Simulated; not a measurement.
## BeH2 (I-4) at 2 levels of theory

One geometry, relaxed with PBE; plane waves with PAW potentials, scalar-relativistic. No spin polarisation. Gaps are the least over mesh and band path; pressure is positive in compression.

```yaml
crystal:
  lattice:
    - [-4.02770, 4.02770, 3.40170]
    - [4.02770, -4.02770, 3.40170]
    - [4.02770, 4.02770, -3.40170]
  atoms:
    - { symbol: Be, position: [0.99602, 0.79660, 0.42277] }
    - { symbol: Be, position: [0.37383, 0.57324, 0.57723] }
    - { symbol: Be, position: [0.84948, 0.30969, 0.78074] }
    - { symbol: Be, position: [0.52895, 0.06874, 0.21926] }
    - { symbol: Be, position: [0.42676, 0.00398, 0.80058] }
    - { symbol: Be, position: [0.20340, 0.62617, 0.19942] }
    - { symbol: Be, position: [0.69031, 0.47105, 0.53979] }
    - { symbol: Be, position: [0.93126, 0.15052, 0.46021] }
    - { symbol: H, position: [0.19429, 0.95892, 0.65488] }
    - { symbol: H, position: [0.04108, 0.69597, 0.23538] }
    - { symbol: H, position: [0.76810, 0.57924, 0.39177] }
    - { symbol: H, position: [0.92188, 0.93532, 0.33000] }
    - { symbol: H, position: [0.46059, 0.80571, 0.76462] }
    - { symbol: H, position: [0.30403, 0.53941, 0.34512] }
    - { symbol: H, position: [0.60532, 0.59188, 0.67000] }
    - { symbol: H, position: [0.18748, 0.37634, 0.60823] }
    - { symbol: H, position: [0.62366, 0.23190, 0.81114] }
    - { symbol: H, position: [0.06468, 0.39468, 0.98657] }
    - { symbol: H, position: [0.90615, 0.51948, 0.72399] }
    - { symbol: H, position: [0.81784, 0.09385, 0.61333] }
    - { symbol: H, position: [0.40812, 0.07812, 0.01343] }
    - { symbol: H, position: [0.42076, 0.81252, 0.18886] }
    - { symbol: H, position: [0.48052, 0.20451, 0.38667] }
    - { symbol: H, position: [0.79549, 0.18216, 0.27601] }
```

```json
{"level": "PBE", "cutoff (eV)": "420", "k mesh": "6×6×6", "gap (eV)": "5.98", "pressure (GPa)": "0.0"}
```

Q: What comes out on the same cell with LDA?

A:
```csv
level,cutoff (eV),k mesh,gap (eV),pressure (GPa)
LDA,420,6×6×6,5.59,-1.9
```

It was reached by relaxing an invented guess, and it needn't be the stable form of this composition.

Wall-clock times with 24 atoms in the input, where recorded: PBE cell relaxation, 1.7 min; LDA single point, 5.4 min; PBE single point, 5.7 min. They ran on one thread of Arm Neoverse V2. Launch command: `dft run input.yaml --threads 1 --pin off --max-ram 2560MiB --backend cpu --events-out ev --progress --plain --runs-dir out`. Each time covers all that its run computed. The hosts were shared, and the program was a development build.
